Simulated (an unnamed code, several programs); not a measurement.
MgTe in the h-MgO-type structure, relaxed with PBE in the unnamed code (plane waves, PAW): the symmetry is P6_3/mmc (No. 194, hexagonal); conventional cell a = 4.900 Å, c = 6.229 Å, 32.37 Å³ an atom. Mg has 5 Te at 2.83–3.11 Å; Te has 5 Mg at 2.83–3.11 Å. The cell was then scaled with its shape and fractional coordinates held, which makes it stiffer than a relaxed compression. (Calculated; spin-unpolarised; the phase may be known or hypothetical.)

| V (Å³/atom) | E (meV/atom) |
| --- | --- |
| 30.432 | 14.76 |
| 31.403 | 3.50 |
| 32.374 | 0.00 |
| 34.317 | 11.95 |

**Question.** Pass a cubic E = c₀ + c₁u + c₂u² + c₃u³, with u = V − 32.132 Å³, through these points.

**Answer.** c₀ = 0.21, c₁ = -1.729, c₂ = 3.683, c₃ = -0.1976 (meV and Å³).

**Question.** Where is the minimum, and what bulk modulus follows?

**Answer.** dE/du = 0 at u = +0.239, so V₀ = 32.37 Å³. B = V₀ d²E/dV² = 32.37 × (2c₂ + 6c₃u) = 32.37 × 7.082 = 229 meV/Å³, and 1 meV/Å³ is 0.16022 GPa: 37 GPa. A third-order Birch-Murnaghan fit to all five points gives 32.38 Å³ and 36 GPa.

**Question.** Predict the energy and the pressure at the withheld volume, 33.345 Å³.

**Answer.** With u = +1.213: E ≈ 3.18 meV and P = −dE/dV ≈ -1.01 GPa. The run gives 3.13 meV and, from its stress, -1.01 GPa.

Run times: 5 of the runs behind this (PBE single point; inputs of 4 atoms) took 2.4 to 2.9 s of wall time each (median 2.6 s), on 2 threads of Arm Neoverse V1. Launch command: `dft run input.yaml --threads 2 --pin off --max-ram 2764MiB --backend cpu --events-out ev --progress --plain --runs-dir out`. The hosts were shared, so the times are rough. The unnamed code was a development build.
